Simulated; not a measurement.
This run works on a generated trial structure, not on a known crystal.

Input and command of a plane-wave DFT calculation:

```yaml
crystal:
  lattice:
    - [6.2861455948, 0.0, 0.0]
    - [0.0, 6.2861455948, 0.0]
    - [0.0, 0.0, 2.4760880956]
  atoms:
    - { symbol: Si, position: [0.0, 0.0, 0.0] }
    - { symbol: Si, position: [0.5, 0.5, 0.0] }
    - { symbol: P, position: [0.1235729132, 0.3764270868, 0.0] }
    - { symbol: P, position: [0.3764270868, 0.8764270868, 0.0] }
    - { symbol: P, position: [0.8764270868, 0.6235729132, 0.0] }
    - { symbol: P, position: [0.6235729132, 0.1235729132, 0.0] }
basis:
  ecutwfc: 420
kpoints:
  mp_grid: { grid: [6, 6, 16] }
hamiltonian:
  xc: pbe
scf:
  occupations: { method: gaussian, width: 0.1 }
output:
  forces: true
  stress: true
  eigenvalues: true
relax:
  adjacent_minimum: "off"
  f_tol: 0.01
  max_steps: 80
  cell: { stress_tol: 0.05 }
```

```bash
dft run input.yaml --threads 1 --pin off --max-ram 2048MiB --backend cpu --events-out ev --progress --plain --runs-dir out
```

Processor: Arm Neoverse V2, 1 thread, on a host shared with other jobs.

How long does it run, and how much memory does it take?

About 75 s, peak memory 0.51 GiB. It solves 20 bands at 90 k points (after reduction by symmetry) with about 1909 plane waves (on the last cell), in 27 SCF iterations over 6 ionic steps.
